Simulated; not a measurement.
# AsP (puckered sheet): how the settings move a single-point run

Aim: see which settings change the result for AsP (puckered sheet), by how much, and at what cost.

Computed with an electronic-structure code (reference: DFT, r2SCAN, all-electron LAPW, scalar-relativistic, unless a step's input says otherwise).

**1. Starting point**

It takes space group Pmn2_1 (No. 31, orthorhombic). Conventional cell: a = 3.466 Å, b = 18.309 Å, c = 4.729 Å, α = 90.00°, β = 90.00°, γ = 90.00°. P (site symmetry m) is surrounded by 3 As at 2.35 to 2.37 Å. As (site symmetry m) is surrounded by 3 P at 2.35 to 2.37 Å.

Coordinates:

```
CELL_PARAMETERS angstrom
3.46591 0.00000 0.00000
0.00000 4.72853 0.00000
0.00000 0.00000 18.30880
ATOMIC_POSITIONS crystal
P 0.00000 0.08305 0.55881
As 0.50000 0.41695 0.56305
As 0.00000 0.91695 0.43695
P 0.50000 0.58305 0.44119
```

**2. Reference**

input.yaml

```yaml
crystal:
  lattice:
    - [3.4659106833, 0.0, 0.0]
    - [0.0, 4.7285275434, 0.0]
    - [0.0, 0.0, 18.3088]
  atoms:
    - { symbol: P, position: [0.0, 0.0830532794, 0.5588074498] }
    - { symbol: As, position: [0.5, 0.4169467206, 0.5630505481] }
    - { symbol: As, position: [0.0, 0.9169467206, 0.4369494519] }
    - { symbol: P, position: [0.5, 0.5830532794, 0.4411925502] }
kpoints:
  mp_grid: { grid: [9, 7, 1] }
  band_path:
    path:
      - [0.0, 0.0, 0.0]
      - [0.5, 0.0, 0.0]
      - [0.5, 0.0, -0.5]
      - [0.0, 0.0, -0.5]
      - [0.0, 0.0, 0.0]
      - [0.0, 0.5, 0.0]
      - [0.5, 0.5, 0.0]
      - [0.5, 0.5, -0.5]
      - [0.0, 0.5, -0.5]
    npoints: 8
scf:
  occupations: { method: fermi_dirac, width: 0.03 }
hamiltonian:
  xc: r2scan
  pseudopotentials: { kind: all_electron, lapw: { basis_error: 0.001 } }
output:
  forces: true
  stress: true
  eigenvalues: true
efield:
  axis: 3
  amplitude: 0.2
  dipole_correction: true
```

Run with:

```console
dft run input.yaml --threads 2 --pin off --max-ram 5120MiB --backend cpu --events-out ev --progress --plain --runs-dir out
```

From the output:

```text
[...]
Basis set: ecut = 274.1838009903803 eV, 3109 PW (Γ), exchange–correlation at level 3
[...]
k-points: 20 of 63 (time reversal used)
[...]
SCF iter   1: F=—  HF=-141694.033675 eV  |F-HF|=—  |Δ(HF+E_count)|=         —  Δρ=1.54e-2  dr2=9.58e-1  dr2_τ=8.92e-2  ethr=1.34e-3  p=0.000 e·Å  D=5.35e-15 V/Å  ΔV_dip=-0.00 eV  dr2_dipole=9.41e-2  V_vac-E_F(+/−)=6.86/3.69 eV  ⟨swp⟩=3.6  Hψ=5765  notcnv=0
[...]
preconditioner: auto → Resta (q_TF=auto, 2.151 Å⁻¹)  ε∞=1.8  [insulator: Δε(μ)=1.145 eV  Ē_g=10.508 eV  σ=0.030 eV  W_gap=1.00  n_scr=44 (ndim 8)  ℏωp=9.6 eV  f_vac=0.675  D(μ)=0.00/eV (n_scr^D=0)  ε∞_Penn≈1.8  vacuum switching on, ρ_ref=8.0e-3 e/Å³]
SCF iter   2: F=—  HF=-141694.090521 eV  |F-HF|=—  |Δ(HF+E_count)|=   5.68e-2  Δρ=9.04e-3  dr2=6.59e-1  dr2_τ=3.50e-2  ethr=1.33e-3  p=0.158 e·Å  D=9.50e-2 V/Å  ΔV_dip=-1.74 eV  dr2_dipole=1.33e-1  V_vac-E_F(+/−)=5.62/4.19 eV  ⟨swp⟩=4.0  Hψ=2860  notcnv=0
[...]
SCF iter   9: F=—  HF=-141694.053355 eV  |F-HF|=—  |Δ(HF+E_count)|=   7.51e-6  Δρ=4.00e-6  dr2=7.32e-8  dr2_τ=1.23e-7  ethr=9.12e-10  p=0.085 e·Å  D=5.13e-2 V/Å  ΔV_dip=-0.94 eV  dr2_dipole=3.03e-11  V_vac-E_F(+/−)=5.56/3.33 eV  ⟨swp⟩=3.4  Hψ=2549  notcnv=0
SCF iter  10: F=-141694.053356 eV  HF=-141694.053356 eV  |F-HF|=1.82e-8  |Δ(HF+E_count)|=   7.36e-7  Δρ=9.36e-7  dr2=6.54e-9  dr2_τ=7.92e-9  ethr=1.02e-10  p=0.085 e·Å  D=5.13e-2 V/Å  ΔV_dip=-0.94 eV  dr2_dipole=2.16e-11  V_vac-E_F(+/−)=5.56/3.33 eV  ⟨swp⟩=4.0
[...]
SCF converged after 10 iterations
Free energy (F): -141694.053356 eV
[...]
E sigma→0 (E₀):  -141694.053356 eV
Fermi energy:    -0.610975 eV
Dipole field:    D = 0.051326 V/Å  (p = 0.085109 e·Å, saw-weighted, corrected)
[...]
  P = ⅓ Tr σ = 0.0165 GPa (0.165 kbar)
[...]
```

It took 1.9 min on 2 threads of Arm Neoverse V2, shared host; peak memory 0.76 GiB.

**3. Changing settings: mp_grid.grid [14, 10, 1], scf.algorithm direct_min**

input.yaml, as its differences from that of step 2:

```diff
@@ -11,3 +11,3 @@
 kpoints:
-  mp_grid: { grid: [9, 7, 1] }
+  mp_grid: { grid: [14, 10, 1] }
   band_path:
@@ -26,2 +26,3 @@
   occupations: { method: fermi_dirac, width: 0.03 }
+  algorithm: direct_min
 hamiltonian:
```

Run with:

```console
dft run input.yaml --threads 2 --pin off --max-ram 5120MiB --backend cpu --events-out ev --progress --plain --runs-dir out
```

Log, cut to the lines that bear on the results:

```text
LAPW: plane waves up to 8.483 Å⁻¹, error target 1.0e-3 eV per atom; small_component_spin mean_spin; P in spheres of 1.065 Å, 13 of its electrons in bands, Dirac shells []; As in spheres of 1.281 Å, 23 of its electrons in bands, Dirac shells []
[...]
Pseudopotentials: kind: all_electron
Pseudopotential: P, LAPW, valence charge 13, Koelling and Harmon's equation, gaussian nucleus
Pseudopotential: As, LAPW, valence charge 23, Koelling and Harmon's equation, gaussian nucleus
Functional definition: r2SCAN
[...]
Crystal: 4 atoms, lattice volume = 300.057 Å³
Basis set: ecut = 274.1838009903803 eV, 3109 PW (Γ), exchange–correlation at level 3
Bands: 44, of which v1, the nominal top of the filled ones, is band 36 counted from 1 (35 counted from 0)
Symmetry: 2 space group operations
k-points: 48 of 140 (time reversal used)
[...]
SCF iter   1: F=—  HF=-141694.033759 eV  |F-HF|=—  |Δ(HF+E_count)|=         —  Δρ=1.54e-2  dr2=9.57e-1  dr2_τ=8.95e-2  ethr=1.34e-3  p=0.000 e·Å  D=5.35e-15 V/Å  ΔV_dip=-0.00 eV  dr2_dipole=9.41e-2  V_vac-E_F(+/−)=6.86/3.69 eV  ⟨swp⟩=3.9  Hψ=13979  notcnv=0
[...]
the basis was enlarged: its passes take 7.4 MiB over the memory plan, 2 of 2 planned eigensolver slots
[...]
SCF iter   8: F=-141694.054322 eV  HF=-141694.054322 eV  |F-HF|=1.98e-9  |Δ(HF+E_count)|=   6.02e-8  Δρ=3.70e-7  dr2=1.31e-9  dr2_τ=5.69e-9  ethr=1.70e-10  p=0.085 e·Å  D=5.13e-2 V/Å  ΔV_dip=-0.94 eV  dr2_dipole=6.43e-11  V_vac-E_F(+/−)=5.55/3.33 eV  ⟨swp⟩=3.0  Hψ=6040  notcnv=0
[...]
NSCF: frozen V_eff on 65 k-points
[...]
SCF converged after 8 iterations
Stability not checked: this state was not tested for a lower state beside it, because a direct minimisation reached the state, and no test of it is asked (direct_minimisation; see scf.lower_state_search)
Free energy (F): -141694.054322 eV
[...]
E sigma→0 (E₀):  -141694.054322 eV
Fermi energy:    -0.608966 eV
Dipole field:    D = 0.051330 V/Å  (p = 0.085117 e·Å, saw-weighted, corrected)
Work function:   not extracted (applied field tilts the vacuum); planar V_es + V_field profile in the machine report
Levels:          The Fermi level and band energies are counted from a zero that moves with the ramp; work functions are not
[...]
--- Forces (eV/Å), atoms counted from 1 ---
  atom   1  P      0.00000000    -0.00674487    -0.00328589
  atom   2  As     0.00000000     0.00664695     0.01260634
  atom   3  As     0.00000000    -0.00403132     0.00571163
  atom   4  P      0.00000000     0.00412474    -0.01503864
[...]
--- Stress (GPa, compression-positive) ---
        0.016391      -0.000000      -0.000000
       -0.000000       0.013688       0.000325
       -0.000000       0.000325       0.012880
  P = ⅓ Tr σ = 0.0143 GPa (0.143 kbar)
--- Band table (eV; the first three rows and the last of 48) ---
[...]
```

It took 4.8 min on 2 threads of Arm Neoverse V2, shared host; peak memory 3.3 GiB.

Changing the k-point mesh and solver leaves the energy as it was (-0.2 meV/atom). Cost: 8 SCF cycles against 10, 4.8 min against 1.9 min.

**4. Comparison**

```
                                                  run     ending  energy change  gap (eV)  force (eV/Å)  cycles     time
                                            reference  converged              0      1.11          0.01      10  1.9 min
1: mp_grid.grid [14, 10, 1], scf.algorithm direct_min  converged  -0.2 meV/atom      1.11          0.02       8  4.8 min
```

Residual by cycle in the longest SCF loop of each run; runs are numbered as in the table. The quantity is the density residual dr2, in eV.

```
cycle  reference    run 1
    1      0.958    0.957
    2      0.659     0.32
    3      0.478  0.00189
    4     0.0044   9.6e-5
    5     2.9e-4   3.1e-6
    6     2.3e-5   3.9e-6
    7     3.1e-6   1.2e-7
    8     6.6e-7   1.3e-9
    9     7.3e-8        -
   10     6.5e-9        -
```

Changing the k-point mesh and solver leaves the energy as it was (-0.2 meV/atom). Cost: 8 SCF cycles against 10, 4.8 min against 1.9 min.

These are semilocal Kohn-Sham gaps, which aren't the measured quantity. Such gaps usually fall short of the measured ones.
